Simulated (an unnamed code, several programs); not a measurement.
CaSe built on the CsCl prototype, relaxed with r2SCAN in the unnamed code (plane waves, PAW): it is cubic, Pm-3m (No. 221); conventional cell a = 3.635 Å, 24.01 Å³ an atom. Ca is surrounded by 8 Se at 3.15 Å; Se is surrounded by 8 Ca at 3.15 Å. The cell was then scaled with its shape and fractional coordinates held. Computed, not measured; no magnetism was allowed, and whether the structure is a known phase isn't checked.

```csv
V (Å³/atom),E (meV/atom)
22.570,16.40
24.011,0.00
24.731,3.54
25.451,13.45
```

**Question.** Pass a cubic E = c₀ + c₁u + c₂u² + c₃u³, with u = V − 24.191 Å³, through these points.

**Answer.** c₀ = 0.23, c₁ = +2.532, c₂ = 6.930, c₃ = -0.4852 (meV and Å³).

**Question.** Where is the minimum, and what bulk modulus follows?

**Answer.** dE/du = 0 at u = -0.179, so V₀ = 24.01 Å³. B = V₀ d²E/dV² = 24.01 × (2c₂ + 6c₃u) = 24.01 × 14.382 = 345 meV/Å³, and 1 meV/Å³ is 0.16022 GPa: 55 GPa. A third-order Birch-Murnaghan fit to all five points gives 24.01 Å³ and 55 GPa.

**Question.** Predict the energy and the pressure at the withheld volume, 23.290 Å³.

**Answer.** With u = -0.901: E ≈ 3.93 meV and P = −dE/dV ≈ +1.78 GPa. The run gives 3.88 meV and, from its stress, +1.77 GPa.

Timing: 5 of the runs behind this (r2SCAN single point; inputs of 2 atoms) needed 1.7 to 1.9 s of wall time each (median 1.9 s), on 2 threads of Arm Neoverse V1. Launch command: `dft run input.yaml --threads 2 --pin off --max-ram 2764MiB --backend cpu --events-out ev --progress --plain --runs-dir out`. The hosts were shared with other jobs. The unnamed code was a development build.
